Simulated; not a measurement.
The calculation used an electronic-structure code, DFT PBE, scalar-relativistic, plane waves, PAW. Cutoff 420 eV, Γ-centred meshes of about 0.25 Å⁻¹ or finer for metals and 0.3 Å⁻¹ for insulators (2π included), Gaussian smearing. No spin polarisation.

Relaxed forms of Li₂O:

Cell 1.

```
CELL_PARAMETERS angstrom
0.00000 2.31301 2.31301
2.31301 0.00000 2.31301
2.31301 2.31301 0.00000
ATOMIC_POSITIONS crystal
Li 0.75000 0.75000 0.75000
Li 0.25000 0.25000 0.25000
O 0.00000 0.00000 0.00000
```

Cell 2.

```
CELL_PARAMETERS angstrom
-1.80557 1.80557 5.04123
1.80557 -1.80557 5.04123
1.80557 1.80557 -5.04123
ATOMIC_POSITIONS crystal
Li 0.30727 0.30727 0.00000
Li 0.05727 0.55727 0.50000
Li 0.44273 0.94273 0.50000
Li 0.69273 0.69273 0.00000
O 0.50000 0.50000 0.00000
O 0.25000 0.75000 0.50000
```

Cell 3.

```
CELL_PARAMETERS angstrom
4.32451 0.00000 0.00000
0.00000 4.32451 0.00000
0.00000 0.00000 3.08274
ATOMIC_POSITIONS crystal
Li 0.31179 0.31179 0.00000
Li 0.68820 0.68820 0.00000
Li 0.81180 0.18821 0.50000
Li 0.18821 0.81180 0.50000
O 0.00000 0.00000 0.00000
O 0.50000 0.50000 0.50000
```

Cell 4.

```
CELL_PARAMETERS angstrom
1.68817 -2.59547 0.00000
1.68817 2.59547 0.00000
0.00000 0.00000 5.68539
ATOMIC_POSITIONS crystal
Li 0.84277 0.15723 0.37919
Li 0.65723 0.34277 0.87919
Li 0.34277 0.65723 0.12081
Li 0.15723 0.84277 0.62081
O 0.50000 0.50000 0.50000
O 0.00000 0.00000 0.00000
```

Question: How do gap and energy differ between these forms?

Answer: Gaps on the mesh: 4.98 eV for cell 1, 4.59 eV for cell 4, 3.50 eV for cell 3, 2.72 eV for cell 2. Lowest in energy is cell 1; cell 3 lies 49 meV/atom higher, cell 2 lies 69 meV/atom higher and cell 4 lies 133 meV/atom higher. The lowest form also has the widest gap. Counting O atoms around Li (those within 1.25 times the shortest such distance or 1.15 times the sum of covalent radii; a plus sign parts nearer from farther groups): cell 1 (anti-fluorite type, Fm-3m, 8.2 Å³/atom) has Li 4; cell 2 (anti-anatase type, I4_1/amd, 11.0 Å³/atom) has Li 3; cell 3 (anti-rutile type, P4_2/mnm, 9.6 Å³/atom) has Li 3; cell 4 (Cmce, 8.3 Å³/atom) has Li 3+1.

Gaps are read on each cell's k mesh and can be smaller between its points; Kohn–Sham gaps at this level usually fall short of measured ones. With atoms moved at random, cell 1, cell 2 and cell 3 came back. Cell 4 had no clear such test and can be a saddle point. Some candidate types were left out of the draw beforehand, so a known form may be missing.

Wall times, where recorded: PBE cell relaxation (4 runs, 3 to 6 atoms), 2.3 to 27 s each on one thread; PBE phonon run, 29 s on 3 threads. They ran on Arm Neoverse V2. Launch command of the longest: `dft run input.yaml --threads 3 --pin off --max-ram 7680MiB --backend cpu --events-out ev --progress --plain --runs-dir out`. The times give a sense of scale, and aren't a controlled comparison. The hosts were shared, and the program was a development build.
